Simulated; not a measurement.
BaPaO3 in the perovskite structure

The computed numbers are results of PBE+U (U_eff = 3 eV on Pa 5f), scalar-relativistic (collinear spin) in a plane-wave PAW code at 420 eV, 4×4×4 k-mesh, Gaussian smearing of 0.05 eV. The datasets are the program's generated set soft_2.

```
Ba Pa O
1.0
     4.54026    0.00000    0.00000
     0.00000    4.54026    0.00000
     0.00000    0.00000    4.54026
Ba Pa O
1 1 3
Direct
  0.00000 0.00000 0.00000
  0.50000 0.50000 0.50000
  0.00000 0.50000 0.50000
  0.50000 0.50000 0.00000
  0.50000 0.00000 0.50000
```

The cell came from substitution into a structure type; whether the compound takes it is for experiment to say. The ideal cubic cell shuts out tilts of the octahedra, which such structures often take.

Starting moments: Pa 0.8 μB on each such atom, all parallel.

Two runs on this cell, alike but for how the open shells were started and searched, both converged. The ends of their outputs, energies left out:

Run A:

```
Magnetization: 1.0000 μB (21.0000 up, 20.0000 down)
Absolute magnetization: 1.1481 μB (∫|ρ↑−ρ↓|, with the PAW one-centre terms)
Per-site moments (μB) at R_I (Å): [(0.01787, 1.32431), (0.74890, 0.93643), (-0.02090, 0.93643), (-0.02090, 0.93643), (-0.02090, 0.93643)]
Fermi energy:    12.035713 eV
--- Stress (GPa, compression-positive) ---
       -0.001077       0.000000       0.000000
        0.000000      -0.001077       0.000000
        0.000000       0.000000      -0.001077
  P = ⅓ Tr σ = -0.0011 GPa (-0.011 kbar)
--- Löwdin populations: 5 sites ---
  site symbol       q [e]    m [muB]
     0     Ba      8.1315     0.0061
     1     Pa     12.5002     1.0523
     2      O      6.6832    -0.0250
     3      O      6.6832    -0.0250
     4      O      6.6832    -0.0250
--- Occupation matrices: 1 shell (run DFT+U table (all-electron-ortho-atomic); ε = 1.44e-3) ---
  Pa1 f_5F up     Tr n = 1.4378  λ = 0.042 0.042 0.042 0.110 0.110 0.110 0.982  [3× z(x2-y2) 0.33 (T2u 1.00) T2u(1.00) | 3× z3 0.33 (T1u 1.00) T1u(1.00) | xyz 1.00 (A2u 1.00) A2u(1.00)]
  Pa1 f_5F dn     Tr n = 0.4187  λ = 0.002 0.041 0.041 0.041 0.098 0.098 0.098  [xyz 1.00 (A2u 1.00) A2u(1.00) | 3× z(x2-y2) 0.33 (T2u 1.00) T2u(1.00) | 3× z3 0.33 (T1u 1.00) T1u(1.00)]
```

Run B:

```
Magnetization: 1.0000 μB (21.0000 up, 20.0000 down)
Absolute magnetization: 1.1001 μB (∫|ρ↑−ρ↓|, with the PAW one-centre terms)
Per-site moments (μB) at R_I (Å): [(0.00634, 1.32431), (0.77933, 0.93643), (-0.01686, 0.93643), (-0.00586, 0.93643), (-0.00586, 0.93643)]
Entropy (-TS):   -0.000007 eV (-0.001 meV/atom)
Fermi energy:    12.691305 eV
--- Stress (GPa, compression-positive) ---
        0.905232       0.000000       0.000000
        0.000000       1.718062       0.000000
        0.000000       0.000000       1.717121
  P = ⅓ Tr σ = 1.4468 GPa (14.468 kbar)
--- Löwdin populations: 5 sites ---
  site symbol       q [e]    m [muB]
     0     Ba      8.1304     0.0015
     1     Pa     12.4737     1.0231
     2      O      6.6886    -0.0201
     3      O      6.6901    -0.0102
     4      O      6.6901    -0.0102
--- Occupation matrices: 1 shell (run DFT+U table (all-electron-ortho-atomic); ε = 7.11e-3) ---
  Pa1 f_5F up     Tr n = 1.3825  λ = 0.002 0.044 0.044 0.102 0.102 0.113 0.975  [xyz 1.00 (A2u 1.00) A2u(1.00) | 2× z(x2-y2) 0.50 (T2u 1.00) T2u(1.00) | 2× z3 0.50 (T1u 1.00) T1u(1.00) | x(x2-3y2) 0.63 (T1u 1.00) T1u(1.00) | xz2 0.62 (T2u 1.00) T2u(1.00)]
  Pa1 f_5F dn     Tr n = 0.4159  λ = 0.002 0.037 0.041 0.041 0.097 0.099 0.099  [xyz 1.00 (A2u 1.00) A2u(1.00) | 3× z(x2-y2) 0.33 (T2u 1.00) T2u(1.00) | 3× z3 0.33 (T1u 1.00) T1u(1.00)]
```

Task: Which run ended in a state above the other, and by how much?

Result: Run B, by 85 meV/atom. The Hubbard penalty (U/2) Σ λ(1 − λ), summed over the shells' natural occupations, is 1.16 eV in it and 1.23 eV in the other, beside a total difference of 0.42 eV a cell: the difference lies mostly elsewhere, in which orbitals are filled and how they bond. In the program's symmetry labels (of the site's group or the nearest higher one, in the neighbours' frame), the partly filled channel of Pa holds 0.3 in T1u, 1.1 in T2u in the higher state and 1.0 in A2u, 0.3 in T1u in the lower.

Task: How was each started, and what does that suggest?

Result: The higher one: typed occupation matrices (real harmonics drawn at random), symmetry off. The lower one: carried from the relaxation. That state was reached by 5 of 6 converged starts: carried from the relaxation; from atoms, symmetry kept, no search for lower states; from atoms, default search; typed occupation matrices (random orbitals), symmetry off; from atoms, wider search. Convergence alone doesn't show that the lowest state was found, so several starts are run and the lowest energy is kept.

λ are the eigenvalues of the shell's occupation matrix; the brackets give the leading real orbital and the representation of each set, with weights.

For elements this heavy, spin–orbit coupling would shift levels and gaps; it isn't included here. Site moments are of spin, integrated over atomic spheres. Only parallel moments were tried, so the real magnetic order may be another.

Time and hardware: 7 of the runs behind this (inputs of 5 atoms) took 13 s to 2.6 min of wall time each (median 15 s), on 4 threads (processor not recorded). Launch command: `dft run input.yaml --threads 4 --pin off --max-ram 6144MiB --backend cpu --events-out ev --progress --plain --runs-dir out`. The program was a development build.
